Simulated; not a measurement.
Level of theory: DFT PBE, scalar-relativistic, plane waves, PAW. Settings: cutoff 420 eV, Γ-centred meshes spaced at most about 0.3 Å⁻¹, and about 0.25 Å⁻¹ or finer for metals (2π included), Gaussian smearing. No spin polarisation in the final relaxations.

All energies are static (0 K, no zero-point motion).

Two relaxed structures of TaTiSi4:

A. Space group Amm2 (No. 38), orthorhombic, a = 3.592 Å, b = 3.558 Å, c = 13.784 Å. Around Ti lie 8 Si at 2.59–2.65 Å, 2 Si at 2.82 Å and 2 Ta at 3.43 Å; Ta has 8 Si at 2.63–2.70 Å, 2 Si at 2.96 Å and 2 Ti at 3.43 Å; Si on its first site has 2 Si at 2.42 Å, 4 Ta at 2.63 Å and 2 Ti at 2.82 Å; Si on its second site is surrounded by 2 Si at 2.42 Å, 4 Ti at 2.59 Å, 2 Ta at 2.96 Å and 4 Si at 3.08–3.09 Å; around Si on its third site lie 4 Si at 2.53 Å, 2 Ti at 2.65 Å, 2 Ta at 2.70 Å, 2 Si at 3.09 Å and 2 Si at 3.27 Å; 1 more site not described.

B. Space group F222 (No. 22), orthorhombic, a = 4.813 Å, b = 8.328 Å, c = 8.635 Å. Around Ti lie 10 Si at 2.58–2.88 Å and 4 Ta at 3.23 Å; Ta is surrounded by 4 Si at 2.60 Å, 6 Si at 2.75–2.83 Å and 4 Ti at 3.23 Å; Si on its first site is surrounded by 3 Si at 2.53–2.57 Å, 2 Ta at 2.60 Å, 3 Ti at 2.73–2.88 Å, 2 Si at 2.89 Å and 4 Si at 3.20–3.27 Å; Si on its second site is surrounded by 3 Si at 2.53–2.68 Å, 2 Ti at 2.58 Å, 3 Ta at 2.75–2.83 Å, 2 Si at 2.83 Å and 4 Si at 3.20–3.27 Å.

Task: Which is lower in energy, and by how much?

Result: B is lower, by 99 meV/atom. A has space group Amm2 (No. 38), 14.7 Å³/atom and no gap on its mesh; B has space group F222 (No. 22), 14.4 Å³/atom and no gap. Counting Si atoms around Ta and Ti (those within 1.25 times the shortest such distance or 1.15 times the sum of covalent radii; a plus sign parts nearer from farther groups), A has Ta 8+2, Ti 10 and B has Ta 10, Ti 10. A holds Si–Si nets (shortest 2.42 Å); B holds Si–Si bonds in all directions (shortest 2.53 Å). Both come from invented guesses.

These runs have no spin–orbit coupling, which can matter for Ta. Cells relaxed within their symmetry can be saddle points.

Timing: of two of the runs behind this (PBE cell relaxation; inputs of 6 atoms), the shorter took 4.3 min of wall time and the longer 5.7 min, on one thread of Arm Neoverse V2. Launch command: `dft run input.yaml --threads 1 --pin off --max-ram 2560MiB --backend cpu --events-out ev --progress --plain --runs-dir out`. The hosts were shared, so the times are rough. The program was a development build.
